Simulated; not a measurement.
Mg started on a Si site next to Si started in the widest void in β-Si3N4, 43 atoms, charge 0 (first site at 0.232, 0.406, 0.417 in fractions of the cell)

All numbers come from an electronic-structure code (PAW, plane waves, no spin–orbit coupling) at the single k point (¼, ¼, ¼) without its symmetry partners. The atoms were relaxed with PBEsol in a fixed cell; other functionals are single points on those atoms unless said otherwise. The valence top and gap of the host come from its small cell on a dense mesh, with the band extrema sought between the mesh points, lined up by the mean potential, PBEsol gap 4.19 eV, r²SCAN gap 4.98 eV.

Relaxed structure:

```xyz
43
Lattice="7.6247 0.0000 0.0000 -3.8124 6.6032 0.0000 0.0000 0.0000 8.7313" Properties=species:S:1:pos:R:3 pbc="T T T"
Si   -1.5835    4.9632    0.7327
Si   -1.6293    5.0940    3.6369
Si   -1.5831    4.9629    6.5398
Si    0.1949    2.5604    0.7277
Si    0.1957    2.5618    6.5457
Si    1.3449    5.4343    0.7231
Si    1.3599    5.6175    3.6370
Si    1.3450    5.4355    6.5501
Si    5.3714    1.5949    2.1716
Si    5.3717    1.5967    5.1005
Si    5.3607    1.5207    8.0016
Si    3.5531    3.9308    2.1784
Si    3.5527    3.9308    5.0929
Si    3.5652    3.8885    8.0012
Si    2.4766    1.0750    2.1216
Si    2.4765    1.0756    5.1488
Si    2.4390    1.0545    8.0011
Si    0.0437    0.7157    3.6383
Mg    0.8366    3.1050    3.6348
N     0.0245    4.2969    0.7519
N    -0.0381    4.7258    3.6392
N     0.0253    4.2979    6.5238
N     3.7646    2.2187    2.1705
N     3.7647    2.2188    5.0997
N     3.7612    2.1696    8.0005
N     2.5218    0.0836    0.7046
N     2.3596    0.2465    3.6352
N     2.5211    0.0840    6.5655
N     6.1798    2.0276    0.7053
N     6.2336    1.9516    3.6361
N     6.1804    2.0301    6.5677
N     2.7476    4.3988    0.7221
N     2.6247    4.3116    3.6359
N     2.7473    4.3993    6.5500
N     1.4420    6.4611    2.1227
N     1.4427    6.4627    5.1504
N     1.3926    6.3812    8.0022
N    -2.4837    4.6130    2.1907
N    -2.4835    4.6115    5.0815
N    -2.4553    4.5715    8.0016
N     0.9237    1.8296    2.1217
N     0.9245    1.8327    5.1502
N     0.9930    2.0311    8.0023
```

Chemical potentials μ are those of reference phases of the elements at zero temperature by the same functional (the usual solids, diamond for C, grey Sn, and the molecules H2, N2, O2, F2, Cl2, Br2 and S8).

```csv
functional,E(defect) − E(host) − Σ nμ + q·E_VBM (eV),monopole (eV),alignment (eV),formation energy at E_F = VBM (eV),moment (μB),"wall time, shared host"
PBEsol,3.92,0.00,0.00,3.92,0 (no spin),47 s on NVIDIA H100 (relaxation)
r²SCAN,4.39,0.00,0.00,4.39,0 (no spin),13 s on NVIDIA H100
```

r²SCAN one-electron levels near the gap (the ten most localised at most), from the host's valence top:

| level (eV) | spin | filling | atoms sharing it | element of the atom with most weight |
| --- | --- | --- | --- | --- |
| -0.01 | both | 2.00 | 3.6 | N |
| 1.04 | both | 2.00 | 4.6 | Si |
| 4.69 | both | 0.00 | 7.1 | Si |
| 5.11 | both | 0.00 | 14.8 | spread |

All elements are taken at their own reference at once; growth conditions shift these energies, within the limits that competing phases set.

One k point and a cell of this size can leave errors of several tenths of an eV in such numbers.
